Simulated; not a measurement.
Level of theory: DFT PBE, scalar-relativistic, plane waves, PAW. Cutoff 420 eV, Γ-centred meshes of about 0.25 Å⁻¹ or finer for metals and 0.3 Å⁻¹ for insulators (2π included), Gaussian smearing. No spin polarisation.

Temperature and zero-point effects are left out.

Two relaxed structures of Hf3Si2:

A.

```yaml
crystal:
  lattice:
    - [7.00731, 0.00000, 0.00000]
    - [-3.50365, 6.06851, 0.00000]
    - [0.00000, 0.00000, 4.51875]
  atoms:
    - { symbol: Hf, position: [0.39209, 0.08950, 0.25000] }
    - { symbol: Hf, position: [0.30259, 0.39209, 0.75000] }
    - { symbol: Hf, position: [0.91050, 0.30259, 0.25000] }
    - { symbol: Hf, position: [0.60791, 0.91050, 0.75000] }
    - { symbol: Hf, position: [0.69741, 0.60791, 0.25000] }
    - { symbol: Hf, position: [0.08950, 0.69741, 0.75000] }
    - { symbol: Si, position: [0.00000, 0.00000, 0.00000] }
    - { symbol: Si, position: [0.00000, 0.00000, 0.50000] }
    - { symbol: Si, position: [0.33333, 0.66667, 0.25000] }
    - { symbol: Si, position: [0.66667, 0.33333, 0.75000] }
```

B.

```yaml
crystal:
  lattice:
    - [-1.98347, 2.89648, 4.01030]
    - [1.98347, -2.89648, 4.01030]
    - [1.98347, 2.89648, -4.01030]
  atoms:
    - { symbol: Hf, position: [0.00000, 0.00000, 0.00000] }
    - { symbol: Hf, position: [0.29434, 0.79434, 0.50000] }
    - { symbol: Hf, position: [0.70566, 0.20566, 0.50000] }
    - { symbol: Si, position: [0.70480, 0.50000, 0.20480] }
    - { symbol: Si, position: [0.29520, 0.50000, 0.79520] }
```

Problem. Which form is favoured at zero pressure, and by what margin per atom?

Solution. B is lower, by 185 meV/atom. A has space group P6_3/m (No. 176), 19.2 Å³/atom and no gap on its mesh; B has space group Immm (No. 71), 18.4 Å³/atom and no gap. Counting Si atoms around Hf (those within 1.25 times the shortest such distance or 1.15 times the sum of covalent radii; a slash parts the counts of unlike sites), A has Hf 5 and B has Hf 4/6. A holds Si–Si chains (shortest 2.26 Å); B holds Si–Si pairs (shortest 2.37 Å). The denser one is the lower, and pressure would at first widen the difference. In A, Hf has 5 Si at 2.74–2.90 Å and 8 Hf at 3.16–3.37 Å; Si on a site of symmetry -3 has 2 Si at 2.26 Å and 6 Hf at 2.74 Å; Si on a site of symmetry -6 is surrounded by 9 Hf at 2.78–2.90 Å. In B, around Hf on a site of symmetry mmm lie 4 Si at 2.62 Å, 4 Hf at 3.08 Å and 4 Hf at 3.33 Å; Hf on a site of symmetry mm2 is surrounded by 6 Si at 2.84–2.92 Å, 2 Hf at 3.08 Å, 3 Hf at 3.30–3.33 Å and 4 Hf at 3.58 Å; Si has 1 Si at 2.37 Å, 2 Hf at 2.62 Å and 6 Hf at 2.84–2.92 Å. Both come from trial cells of a structure search, whose lowest cell (P4/mbm, 18.1 Å³/atom) lies 191 meV/atom below the lower of the two.

These runs have no spin–orbit coupling, which can matter for Hf. Cells relaxed within their symmetry can be saddle points. Some types were kept out of the candidates beforehand, so the set may lack a known form.

Cost: 3 of the runs behind this (PBE cell relaxation; inputs of 5 to 10 atoms) took 3.5 to 7.1 min of wall time each, on one thread of Arm Neoverse V1. Launch command: `dft run input.yaml --threads 1 --pin off --max-ram 2560MiB --backend cpu --events-out ev --progress --plain --runs-dir out`. The hosts were shared, so the times are rough. The program was a development build.
